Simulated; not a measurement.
Method: DFT PBE, scalar-relativistic, plane waves, PAW. Several structures of PdPt2Se3 were relaxed, and the powder pattern of one of them was computed from 10° to 70° in 2θ (λ = 1.5406 Å; lines under 1 % are left out).

Cu Kα1 powder pattern (kinematic, no thermal factors).
| 2θ (°) | relative intensity |
| --- | --- |
| 12.49 | 100 |
| 17.40 | 15 |
| 21.47 | 1 |
| 25.13 | 21 |
| 27.77 | 20 |
| 35.21 | 38 |
| 35.52 | 11 |
| 37.50 | 29 |
| 38.09 | 15 |
| 39.53 | 4 |
| 42.15 | 3 |
| 43.75 | 19 |
| 50.65 | 13 |
| 51.57 | 3 |
| 52.38 | 11 |
| 52.84 | 24 |
| 56.06 | 2 |
| 57.36 | 9 |
| 57.99 | 3 |
| 58.74 | 5 |
| 63.39 | 4 |
| 63.99 | 6 |
| 65.09 | 13 |
| 65.88 | 1 |

Problem. Which structure gives it?
A.

```
Pd Pt Se
1.0
     6.49742    0.00000    0.00000
    -3.24871    5.62693    0.00000
     0.00000    0.00000    3.58247
Pd Pt Se
1 2 3
Direct
  0.00000 0.00000 0.00000
  0.66667 0.33333 0.00000
  0.33333 0.66667 0.00000
  0.50000 0.50000 0.50000
  0.50000 0.00000 0.50000
  0.00000 0.50000 0.50000
```

B.

```
Pd Pt Se
1.0
     3.74294    0.00000    0.00000
    -1.87147    3.24148    0.00000
     0.00000    0.00000    9.19053
Pd Pt Se
1 2 3
Direct
  0.00000 0.00000 0.00000
  0.33333 0.66667 0.67027
  0.66667 0.33333 0.32973
  0.33333 0.66667 0.17392
  0.66667 0.33333 0.82608
  0.00000 0.00000 0.50000
```

C.

```
Pd Pt Se
1.0
     5.09323    0.00000    0.00000
     0.00000    5.09323    0.00000
     0.00000    0.00000    7.08273
Pd Pt Se
1 2 3
Direct
  0.50000 0.50000 0.00000
  0.00000 0.50000 0.00000
  0.50000 0.00000 0.00000
  0.50000 0.50000 0.33350
  0.50000 0.50000 0.66650
  0.00000 0.00000 0.00000
```

D.

```
Pd Pt Se
1.0
     3.71106    2.14258    2.73698
    -3.71106    2.14258    2.73698
     0.00000   -4.28516    2.73698
Pd Pt Se
1 2 3
Cartesian
  0.0000 0.0000 4.1055
  0.0000 0.0000 1.3112
  0.0000 0.0000 6.8997
  -1.8555 -1.0713 2.7370
  1.8555 -1.0713 2.7370
  0.0000 2.1426 2.7370
```

Solution. C. Its strongest line, at 2θ = 12.49°, has d = λ/(2 sin θ) = 7.083 Å and is the (0 0 1) reflection of the conventional P4/mmm cell with a = 5.093 Å, c = 7.083 Å. The others have their strongest lines at 37.3° (A); 33.8° (B); 24.0° (D).

The cells needn't be stable.
